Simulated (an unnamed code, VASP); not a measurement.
## Ge: VASP beside the unnamed code

POSCAR

```
Ge
1.0
    3.0614416627      0.0000000000      0.0000000000
   -1.5307208313      2.6512862521      0.0000000000
    0.0000000000      0.0000000000      2.8605345535
Ge
1
Direct
    0.0000000000      0.0000000000      0.0000000000
```

File INCAR.step1:

```
ALGO = Normal
EDIFF = 1E-4
ENCUT = 600
GGA = PE
ISMEAR = 0
LASPH = True
LCHARG = False
LREAL = False
LWAVE = True
NELM = 100
PREC = Accurate
SIGMA = 0.1
```

Contents of INCAR.step2:

```
ALGO = Normal
EDIFF = 1E-7
EDIFFG = -0.04
ENCUT = 600
IBRION = 2
ISIF = 3
ISMEAR = 0
ISTART = 1
LASPH = True
LCHARG = False
LMIXTAU = True
LREAL = False
LWAVE = False
METAGGA = R2SCAN
NELM = 100
NSW = 90
PREC = Accurate
SIGMA = 0.1
```

KPOINTS

```
k-points
0
Gamma
  6 6 6
```

Input for the unnamed code:

```yaml
crystal:
  lattice:
    - [3.0614416627, 0.0, 0.0]
    - [-1.5307208313, 2.6512862521, 0.0]
    - [0.0, 0.0, 2.8605345535]
  atoms:
    - { symbol: Ge, position: [0.0, 0.0, 0.0] }
basis:
  ecutwfc: 500
kpoints:
  mp_grid: { grid: [6, 6, 6] }
hamiltonian:
  xc: r2scan
scf:
  occupations: { method: gaussian, width: 0.1 }
  lower_state_search: "off"
output:
  forces: true
  stress: true
  eigenvalues: true
relax:
  adjacent_minimum: "off"
  f_tol: 0.04
  max_steps: 70
  cell: { stress_tol: 0.4 }
```

Alike in both runs: task relaxation of cell and atoms; functional r2SCAN; k mesh 6 × 6 × 6; occupations gaussian, width 0.1 eV; no spin polarisation.

```csv
,VASP,unnamed code
version,VASP 6.6.1,unnamed code
potentials or method,"VASP PAW PBE potentials, release 64 (Ge_d)","scalar-relativistic, plane waves, PAW"
plane-wave cutoff (eV),600,500
valence electrons in the cell,14,14
```

```csv
,VASP,unnamed code,unnamed code less VASP
"gap on the k mesh at the Fermi level, each at its own relaxed structure (eV)",none,none,-
relaxed volume (Å³/atom),19.03,19.08,+0.050
relaxed cell length with the largest relative difference (Å),2.818,2.821,+0.0027
energy change over the relaxation (meV/atom),-183,-180,+3.3
```

A gap of «none» marks a metal or a gap that the smearing closes.

Caveats: the k mesh is coarse (spacing up to 0.39 Å⁻¹), so the values aren't converged; the volume moved by over 15 %; the PAW data sets were made with another functional, which shifts forces and pressure a little (VASP).
